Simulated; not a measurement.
Notes on RbMnO$_{2}$

```
Mn O Rb
1.0
     6.10060   -0.09945   -0.06145
    -3.13642    5.36746   -0.00052
     0.00347   -3.57683    5.02745
Mn O Rb
2 4 2
Direct
  0.37915 0.75486 0.09685
  0.61203 0.24992 0.89202
  0.50902 0.01838 0.51743
  0.53637 0.03180 0.00231
  0.01327 0.48605 0.01258
  0.49919 0.51251 0.99898
  0.12300 0.25911 0.37299
  0.88211 0.74503 0.63050
```

Level: LDA, spin-orbit coupling; 420 eV; 4×4×4 (shifted by 0.5, 0, 0 steps) mesh; fermi-dirac occupations (width 0.1 eV); the program, fixed geometry.

Magnetic state (reached from a saved solution, and it need not be the lowest): Mn1 along (0.73, -0.64, 0.24), Mn2 along (-0.14, -0.81, -0.57).

Electronic structure: It is a metal, with about 3.4 states/eV a cell as the mean within 0.25 eV of the Fermi level, mostly Mn d (63 %) and O p (26 %).
Moments: Mn1 3.46, Mn2 3.04 μB of spin moment in Bader basins; net size 5.77 μB a cell.
Charges: Bader charges in e: Rb +0.84, Mn +1.46 to +1.53, O -1.19 to -1.14. In the mean Mn gives up most and O takes most.
Forces: The largest is on Mn2: 4.11 eV/Å, components (0.40, 3.59, -1.96). It makes 164° with the line to a nearest neighbour, O4 at 1.67 Å, pointing away from it.
Stress: The pressure is -7.6 GPa (compression positive), so with the atoms held at these fractions the cell would first shrink; the forces are large, so a full relaxation may end otherwise. The principal stresses -9.9, -8.0, -4.9 GPa differ, so its shape would change too.

Origin: a cell with some sites substituted, so it need not be a known compound. Caveats: semilocal functionals often miss the gap of such magnets; the k mesh is coarse if the cell is a metal; atoms or cell far from equilibrium; the SCF threshold is loose for a stress.

Time and hardware: the run behind this (8 atoms in its input) took 3.7 min of wall time on 4 threads (processor not recorded). The program was a development build.
